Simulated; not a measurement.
# ZnCdTeSe: the cost of one run

Program: an electronic-structure code. Level of theory: DFT PBEsol, scalar-relativistic, plane waves, PAW, and further levels as typed in the inputs. These are calculated values, not measurements.

### 1 The system as given

The structure is orthorhombic, space group Pmn2_1 (No. 31). Conventional cell: a = 4.306 Å, b = 17.222 Å, c = 6.089 Å, α = 90.00°, β = 90.00°, γ = 90.00°. Cd (site symmetry m) has 3 Se at 2.64 Å and 1 Te at 2.64 Å as nearest neighbours. Around Se (site symmetry m) lie 3 Cd at 2.64 Å and 1 Zn at 2.64 Å. Around Cd (site symmetry m) lie 4 Se at 2.64 Å. Around Se (site symmetry m) lie 4 Cd at 2.64 Å. Zn (site symmetry m) has 3 Te at 2.64 Å and 1 Se at 2.64 Å as nearest neighbours. Around Te (site symmetry m) lie 3 Zn at 2.64 Å and 1 Cd at 2.64 Å. Around Zn (site symmetry m) lie 4 Te at 2.64 Å. Te (site symmetry m) is surrounded by 4 Zn at 2.64 Å.

Structure file:

```cif
data_structure
_symmetry_space_group_name_H-M 'P 1'
_symmetry_Int_Tables_number 1
_cell_length_a 4.3056
_cell_length_b 6.0890
_cell_length_c 17.2223
_cell_angle_alpha 90.000
_cell_angle_beta 90.000
_cell_angle_gamma 90.000
_cell_volume 451.51
loop_
_atom_site_label
_atom_site_type_symbol
_atom_site_fract_x
_atom_site_fract_y
_atom_site_fract_z
_atom_site_occupancy
Cd1 Cd 0.00000 0.00000 0.00000 1
Se1 Se 0.50000 0.25000 0.00000 1
Cd2 Cd 0.50000 0.50000 0.12500 1
Se2 Se 0.00000 0.75000 0.12500 1
Cd3 Cd 0.00000 0.00000 0.25000 1
Se3 Se 0.50000 0.25000 0.25000 1
Cd4 Cd 0.50000 0.50000 0.37500 1
Se4 Se 0.00000 0.75000 0.37500 1
Zn1 Zn 0.00000 0.00000 0.50000 1
Te1 Te 0.50000 0.25000 0.50000 1
Zn2 Zn 0.50000 0.50000 0.62500 1
Te2 Te 0.00000 0.75000 0.62500 1
Zn3 Zn 0.00000 0.00000 0.75000 1
Te3 Te 0.50000 0.25000 0.75000 1
Zn4 Zn 0.50000 0.50000 0.87500 1
Te4 Te 0.00000 0.75000 0.87500 1
```

### 2 Relaxing cell and atoms: Zn4Cd4Te4Se4 interface cell, no spin

The input, input.yaml:

```yaml
crystal:
  lattice:
    - [4.3055731906, 0.0, 0.0]
    - [0.0, 6.089, 0.0]
    - [0.0, 0.0, 17.2222927626]
  atoms:
    - { symbol: Cd, position: [0.0, 0.0, 0.0] }
    - { symbol: Se, position: [0.5, 0.25, 0.0] }
    - { symbol: Cd, position: [0.5, 0.5, 0.125] }
    - { symbol: Se, position: [0.0, 0.75, 0.125] }
    - { symbol: Cd, position: [0.0, 0.0, 0.25] }
    - { symbol: Se, position: [0.5, 0.25, 0.25] }
    - { symbol: Cd, position: [0.5, 0.5, 0.375] }
    - { symbol: Se, position: [0.0, 0.75, 0.375] }
    - { symbol: Zn, position: [0.0, 0.0, 0.5] }
    - { symbol: Te, position: [0.5, 0.25, 0.5] }
    - { symbol: Zn, position: [0.5, 0.5, 0.625] }
    - { symbol: Te, position: [0.0, 0.75, 0.625] }
    - { symbol: Zn, position: [0.0, 0.0, 0.75] }
    - { symbol: Te, position: [0.5, 0.25, 0.75] }
    - { symbol: Zn, position: [0.5, 0.5, 0.875] }
    - { symbol: Te, position: [0.0, 0.75, 0.875] }
scf:
  occupations: { method: gaussian, width: 0.02 }
output:
  forces: true
  stress: true
  write_density: true
  write_potential: true
  elf: true
  volumetric_format: npy
kpoints:
  mp_grid: { grid: [6, 4, 2] }
hamiltonian:
  xc: pbesol
relax:
  f_tol: 0.015
  max_steps: 120
  cell: { fix: [a, b, angles] }
```

The run is started by

```sh
dft run input.yaml --threads 8 --pin off --max-ram 23552MiB --backend cpu --events-out ev --progress --plain --runs-dir out
```

What time and memory should one allow on 8 threads of AMD EPYC 7R13 (Zen 3), shared host?

About 2.2 min, with a peak of 3.6 GiB.
